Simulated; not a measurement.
**OsO2, a known structure type with other elements, at an estimated volume**

```
Os O
1.0
     4.67192    0.00000    0.00000
     0.00000    4.67192    0.00000
     0.00000    0.00000    3.07109
Os O
2 4
Direct
  0.00000 0.00000 0.00000
  0.50000 0.50000 0.50000
  0.30400 0.30400 0.00000
  0.69600 0.69600 0.00000
  0.80400 0.19600 0.50000
  0.19600 0.80400 0.50000
```

The numbers come from plane-wave PAW DFT: LDA, with U = 3.64 eV and J = 0.63 eV on Os d (all-electron-ortho-atomic projectors), spin-orbit coupling, 420 eV, 4×4×6 Γ-centred k points, fermi-dirac occupations (width 0.1 eV). Nothing was relaxed.

The state carries no moments; the state need not be the lowest.

Question: What happens at the Fermi level?

Answer: It is a metal, with about 1.2 states/eV a cell as the mean within 0.25 eV of the Fermi level, mostly Os d (65 %) and O p (33 %).

Question: Give the Bader charges.

Answer: Bader charges in e: Os +1.94, O -0.97. In the mean Os gives up most and O takes most.

Question: Are the atoms at rest?

Answer: Nearly at rest: the largest force is 0.012 eV/Å.

Question: Is the cell too large or too small?

Answer: The pressure is -11.3 GPa (compression positive), so with the atoms held at these fractions the cell would first shrink. The principal stresses -16.0, -16.0, -2.0 GPa differ, so its shape would change too.

Origin: a known structure type with other elements, at an estimated volume, so it need not be a known compound. Caveats: started without moments under time reversal, so no moment could form; the k mesh is coarse if the cell is a metal.

The run behind this (6 atoms in its input) needed 72 s of wall time on 2 threads (processor not recorded). The program was a development build.
